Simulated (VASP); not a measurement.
AlAs, 4 atoms in the cell. The structure is hexagonal, space group P6_3/mmc (No. 194). Conventional cell: a = 3.758 Å, b = 3.758 Å, c = 5.907 Å, α = 90.00°, β = 90.00°, γ = 120.00°. Al (site symmetry -3m) is surrounded by 6 As at 2.62 Å and 2 Al at 2.95 Å. As (site symmetry -6m2) is surrounded by 6 Al at 2.62 Å. The cell was built by a generator and needn't be a form met in nature.

| Property | Result |
| --- | --- |
| Program | VASP 6.6.1 |
| Task | single point |
| Functional | PBE |
| Potentials or basis | VASP PAW PBE potentials, release 64 (Al, As) |
| Cutoff | 520 eV |
| k mesh | 12 × 12 × 4 |
| Occupations | fermi-dirac, width 0.02 eV |
| Spin | no spin polarisation |
| Dipole correction | no |
| Further INCAR settings | ALGO = Normal; EDIFF = 1e-06; NBANDS = 16 |

Potentials or basis: VASP PAW PBE potentials, release 64 (Al, As).

Run with:

```console
$ cat potpaw_PBE.64/Al/POTCAR potpaw_PBE.64/As/POTCAR > POTCAR
$ mpirun -np 1 vasp_std > vasp.out
```

Hardware: 1 thread of Intel(R) Xeon(R) 6975P-C (Granite Rapids), with other jobs on the host.

How long does it take, and how much memory?

Wall time 21 s on 1 thread of Intel(R) Xeon(R) 6975P-C (Granite Rapids), on a shared host, peak memory 0.21 GiB. Counts: scf iterations 12, k points 57.
